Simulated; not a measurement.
# Two states of LiGdBr2

```
Gd Br Li
1.0
     4.19382   -2.42130    6.94204
    -2.09691    3.63196    0.00000
     4.19382    2.42130   -6.94204
Gd Br Li
2 4 2
Direct
  0.00000 0.00000 0.00000
  0.50000 0.00000 0.50000
  0.01800 0.51800 0.24100
  0.51800 0.51800 0.74100
  0.48200 0.48200 0.25900
  0.98200 0.48200 0.75900
  0.00000 0.00000 0.50000
  0.50000 0.00000 0.00000
```

Single point with PBE. Cutoff 420 eV, PAW datasets, 3×6×3 Γ-centred k mesh, fermi-dirac filling (width 0.1 eV).

State A: Gd1 down, Gd2 up (collinear spin). State B: Gd1 up, Gd2 up (collinear spin).

Task: Compare the two self-consistent states.

Result: State A is lower by 13.6 meV an atom at zero smearing; in free energy at this smearing B lies +11.0 meV an atom from A.

```json
{"state": "A", "free energy (meV/atom)": "0.0", "largest moment in a small sphere (μB)": "6.85", "net moment (μB/cell)": "0.00", "gap on mesh (eV)": "metal", "pressure (GPa)": "2.7", "largest force (eV/Å)": "1.30"}
{"state": "B", "free energy (meV/atom)": "11.0", "largest moment in a small sphere (μB)": "6.78", "net moment (μB/cell)": "14.15", "gap on mesh (eV)": "metal", "pressure (GPa)": "2.8", "largest force (eV/Å)": "1.30"}
```

Origin: a known structure type with other elements, at an estimated volume, so it need not be a known compound. Caveats: semilocal functionals often miss the gap of such magnets; the k mesh is coarse if the cell is a metal; f shells without a U or exact exchange are poorly placed.

Timing: of two timed runs behind this (inputs of 8 atoms), the shorter took 2.7 min of wall time and the longer 3 min, on one thread (processor not recorded). The program was a development build.
